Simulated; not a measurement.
**Notes on LaCuSeO**

```
Cu La Se O
1.0
     4.10474   -0.12797   -0.09251
    -0.12797    4.07327   -0.09328
    -0.20011   -0.20178    8.45668
Cu La Se O
2 2 2 2
Cartesian
  0.8542 2.9100 4.1149
  2.9654 0.9078 4.0628
  1.0202 0.8562 1.1266
  2.8167 2.8395 7.1663
  0.8475 0.8757 5.6598
  2.9733 2.8531 2.5866
  0.7009 2.8690 8.2820
  2.7866 0.7275 8.3351
```

The numbers come from plane-wave PAW DFT: r2SCAN, with U = 4.78 eV and J = 0.89 eV on Cu d (all-electron-ortho-atomic projectors), collinear spin, 500 eV, 5×5×2 (shifted by 0, 0.5, 0 steps) k points, fermi-dirac occupations (width 0.1 eV). Nothing was relaxed.

The state carries no moments; the state need not be the lowest.

Which atom feels the largest force, and which way?

The largest is on La4: 2.00 eV/Å, components (-0.83, -0.93, -1.57). It makes 135° with the line to a nearest neighbour, O7 at 2.24 Å, pointing away from it.

What do density and ELF say about some of the short contacts?

La–O at 2.22 Å: least valence density 0.65 e/Å³ and ELF 0.29 there. Cu–Se at 2.44 Å: least valence density 0.41 e/Å³ and ELF 0.22 there. Cu–Cu at 2.74 Å: least valence density 0.19 e/Å³ and ELF 0.16 there. Both are smooth PAW fields, read partly inside the augmentation spheres.

What is the band gap?

The gap on the k mesh is 2.56 eV; the mesh may miss the band edges, so the true gap of this level can be smaller.

Is the cell too large or too small?

The pressure is 4.9 GPa (compression positive), so with the atoms held at these fractions the cell would first expand; the forces are large, so a full relaxation may end otherwise. The principal stresses 0.8, 1.5, 12.3 GPa differ, so its shape would change too.

Origin: a strained cell with displaced atoms, so it need not be a known compound. Caveats: the input typed no starting moments; an odd or shifted mesh can miss the band edges, so this level's true gap may be smaller; atoms or cell far from equilibrium.

Timing: the run behind this (8 atoms in its input) took 2.3 min of wall time on one thread (processor not recorded). The program was a development build.
